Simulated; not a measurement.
The cell of ZrIn2Te2 is invented: random cell by space group and Wyckoff sites (R-3m, No. 166). Its size is a rough estimate.

```cif
data_structure
_symmetry_space_group_name_H-M 'R-3m:H'
_symmetry_Int_Tables_number 166
_cell_length_a 4.5779
_cell_length_b 4.5779
_cell_length_c 23.2070
_cell_angle_alpha 90.000
_cell_angle_beta 90.000
_cell_angle_gamma 120.000
_cell_volume 421.20
loop_
_atom_site_label
_atom_site_type_symbol
_atom_site_symmetry_multiplicity
_atom_site_Wyckoff_symbol
_atom_site_fract_x
_atom_site_fract_y
_atom_site_fract_z
_atom_site_occupancy
Zr1 Zr 3 b 0.66667 0.33333 0.83333 1
In1 In 6 c 0.66667 0.33333 0.73387 1
Te1 Te 6 c 0.00000 0.00000 0.77160 1
```

Computed with DFT PBE, scalar-relativistic, plane waves, PAW. Cutoff 420 eV, Gaussian smearing, Γ-centred meshes. Cell and atoms relax first on a coarse mesh, the cell is then made exact in the group found at 0.06 to 0.08 Å, and last on a converged mesh; the steps can't lower the symmetry of their start. No spin polarisation.

A guess keeps its type if space group and coordination stay and the shape of the cell changes little (axis ratios within about 15 %, angles within 6°); the volume may change.

Task: Does this structure survive the relaxation?

Result: It doesn't keep its type. The symmetry stays R-3m (No. 166). The volume per atom grows by 7.3 %, from 28.1 to 30.1 Å³. The shortest distance goes from 2.31 Å (Zr–In) to 2.92 Å (Zr–Te). The ratio c/a of the conventional cell changes by a factor of 1.69. Counting neighbours within 15 % of an atom's shortest distance, the start has In 1, Te 6, Zr 2 and the end In 6, Te 3, Zr 6. In detail, at the end around Zr lie 6 Te at 2.92 Å; In has 3 In at 3.36 Å and 3 Te at 3.41 Å; around Te lie 3 Zr at 2.92 Å and 3 In at 3.41 Å.

```
Zr In Te
1.0
     1.96686    1.13557   11.24195
    -1.96686    1.13557   11.24195
     0.00000   -2.27113   11.24195
Zr In Te
1 2 2
Direct
  0.50000 0.50000 0.50000
  0.37001 0.37001 0.37001
  0.62999 0.62999 0.62999
  0.77876 0.77876 0.77876
  0.22124 0.22124 0.22124
```

The last run used a 12×12×12 mesh for its 5-atom cell and Gaussian smearing of 0.10 eV. These runs have no spin–orbit coupling, which can matter for Te. Symmetry constrained the relaxation, so the result can be a saddle point. Another cell of the same search, in R-3m, lies 14 meV/atom lower, so this cell isn't the stable form at this level.

Wall time of the runs with 5 atoms in the input, where recorded: PBE single point, 50 s; PBE cell relaxation (3 runs), 2 to 7.9 min each. They ran on one thread of Intel Xeon Platinum 8259CL (Skylake/Cascade Lake). Launch command: `dft run input.yaml --threads 1 --pin off --max-ram 2560MiB --backend cpu --events-out ev --progress --plain --runs-dir out`. The times give a sense of scale, and aren't a controlled comparison. The hosts were shared with other jobs. The program was a development build.
